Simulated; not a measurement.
The calculation used DFT PBE, scalar-relativistic, plane waves, PAW. Settings: cutoff 420 eV, Γ-centred meshes spaced at most about 0.3 Å⁻¹ (2π included), Gaussian smearing. No spin polarisation.

Temperature and zero-point effects are left out.

Question: Order these relaxed structures of HfBrF₃ by energy, lowest first, with the energy over the lowest of them.
1.

```
Hf Br F
1.0
     2.87723   -3.09780    0.00000
     2.87723    3.09780    0.00000
     0.00000    0.00000    4.21619
Hf Br F
1 1 3
Direct
  0.00000 0.00000 0.00000
  0.50000 0.50000 0.50000
  0.00000 0.00000 0.50000
  0.00000 0.50000 0.00000
  0.50000 0.00000 0.00000
```

2.

```
Hf Br F
1.0
     3.09686    1.78797    2.21884
    -3.09686    1.78797    2.21884
     0.00000   -3.57594    2.21884
Hf Br F
1 1 3
Direct
  0.16989 0.16989 0.16989
  0.78353 0.78353 0.78353
  0.26635 0.70559 0.26635
  0.26635 0.26635 0.70559
  0.70559 0.26635 0.26635
```

Answer: 2 (0 meV/atom), 1 (178 meV/atom). Forms: cell 2 R3m; cell 1 Cmmm. Counting Br or F atoms around Hf (for each partner element, those within 1.25 times its shortest distance or 1.15 times the sum of covalent radii, where it is the nearest in units of that sum or under 1.3; a plus sign parts groups by distance over the sum of covalent radii): cell 2 has Hf 7; cell 1 has Hf 6+8. Both come from invented guesses. Shaken at random and relaxed again, cell 2 came back.

Spin–orbit coupling, which can matter for Hf, is left out. Cells without such a test can be saddle points. Some types were kept out of the candidates beforehand, so the set may lack a known form.
